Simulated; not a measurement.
# ThSi$_{2}$: single point, PBE (computed with an electronic-structure code, plane waves, PAW)

```cif
data_structure
_symmetry_space_group_name_H-M 'I4_1/amd:1'
_symmetry_Int_Tables_number 141
_cell_length_a 4.1260
_cell_length_b 4.1260
_cell_length_c 14.3460
_cell_angle_alpha 90.000
_cell_angle_beta 90.000
_cell_angle_gamma 90.000
_cell_volume 244.22
loop_
_atom_site_label
_atom_site_type_symbol
_atom_site_symmetry_multiplicity
_atom_site_Wyckoff_symbol
_atom_site_fract_x
_atom_site_fract_y
_atom_site_fract_z
_atom_site_occupancy
Th1 Th 4 a 0.00000 0.00000 0.00000 1
Si1 Si 8 e 0.00000 0.00000 0.41650 1
```

Run with:

```bash
dft run input.yaml --threads 8 --pin off --max-ram 12288MiB --backend cpu --events-out ev --progress --plain --runs-dir out
```

input.yaml:

```yaml
crystal:
  lattice:
    - [-2.0629985214, 2.0629985214, 7.1729948594]
    - [2.0629985214, -2.0629985214, 7.1729948594]
    - [2.0629985214, 2.0629985214, -7.1729948594]
  atoms:
    - { symbol: Th, position: [0.0, 0.0, 0.0] }
    - { symbol: Th, position: [0.75, 0.25, 0.5] }
    - { symbol: Si, position: [0.4165, 0.4165, 0.0] }
    - { symbol: Si, position: [0.1665, 0.6665, 0.5] }
    - { symbol: Si, position: [0.3335, 0.8335, 0.5] }
    - { symbol: Si, position: [0.5835, 0.5835, 0.0] }
basis:
  ecutwfc: 420
  ecutrho_ratio: 4
kpoints:
  mp_grid: { grid: [8, 8, 8] }
hamiltonian:
  xc: pbe
scf:
  occupations: { method: gaussian, width: 0.05 }
output:
  forces: true
  stress: true
  eigenvalues: true
```

Output (shortened):

```
Engine: dft, aarch64-unknown-linux-gnu
Crystal: 6 atoms, lattice volume = 122.112 Å³
Basis set: ecut = 420 eV, 2363 PW (Γ), FFT grids on a1+a3, a2+a3, a3, exchange–correlation on 60×60×108 points (8 copies of the dense FFT grid, shifted against one another)
Bands: 26, of which v1, the nominal top of the filled ones, is band 20 counted from 1 (19 counted from 0)
Symmetry: 16 space group operations
Space group: I41/amd (ITA 141), of the structure as read, at distance tolerance 5.0e-5 Å
k-points: 59 of 512
Initial wavefunctions: pseudopotential atomic-orbital guess
Functional: x = pbe(κ = 0.804, μ = 0.2195149727645171), c = pbe(β = 0.06672455060314922)
SCF iter   1: F=—  HF=-29014.242782 eV  |F-HF|=—  |Δ(HF+E_count)|=         —  Δρ=2.34e-3  dr2=7.07e-3  ethr=1.77e-3  ⟨swp⟩=6.8  Hψ=8229  notcnv=0
[…]
SCF iter   4: F=—  HF=-29014.241303 eV  |F-HF|=—  |Δ(HF+E_count)|=   6.37e-6  Δρ=9.79e-5  dr2=9.55e-6  ethr=2.22e-7  ⟨swp⟩=2.8  Hψ=2412  notcnv=0
SCF iter   5: F=—  HF=-29014.241305 eV  |F-HF|=—  |Δ(HF+E_count)|=   1.87e-6  Δρ=1.59e-5  dr2=3.67e-7  ethr=2.39e-8  ⟨swp⟩=2.5  Hψ=2325  notcnv=0
SCF iter   6: F=-29014.241305 eV  HF=-29014.241305 eV  |F-HF|=1.14e-8  |Δ(HF+E_count)|=   7.95e-8  Δρ=3.17e-6  dr2=2.19e-8  ethr=2.50e-10  ⟨swp⟩=10.2  Hψ=7395  notcnv=0
SCF 1 converged in 6 iterations: F = -29014.241305 eV  dr2 = 2.19e-8
  greatest PAW one-centre occupation: 0.978 electrons in one spin orbital (limit 2), on the Th atom at site 1 (counted from 0), in its partial waves of l = 0
SCF converged after 6 iterations
Free energy (F): -29014.241305 eV
Harris-Foulkes:  -29014.241305 eV  (|F-HF|=1.14e-8)
Internal energy: -29014.235222 eV  (E = F + TS)
E sigma→0 (E₀):  -29014.238263 eV
Entropy (-TS):   -0.006083 eV (-1.014 meV/atom)
Fermi energy:    13.291700 eV
--- Forces (eV/Å), atoms counted from 1 ---
  atom   1  Th     0.00000000    -0.00000000     0.00000000
  atom   2  Th    -0.00000000    -0.00000000     0.00000000
  atom   3  Si     0.00000000    -0.00000000     0.02297035
  atom   4  Si    -0.00000000    -0.00000000     0.02297035
  atom   5  Si     0.00000000    -0.00000000    -0.02297035
  atom   6  Si    -0.00000000    -0.00000000    -0.02297035
--- Stress (GPa, compression-positive) ---
        1.077403       0.000000       0.000000
        0.000000       1.077403       0.000000
        0.000000      -0.000000       1.145774
  P = ⅓ Tr σ = 1.1002 GPa (11.002 kbar)
```

In short: gap on the mesh zero (metallic on this mesh); pressure 1.1 GPa.

Time: 1.9 s on 8 threads of Arm Neoverse V1, with other jobs on the host, peak memory 0.61 GiB.

Caveats: spin–orbit coupling is left out.
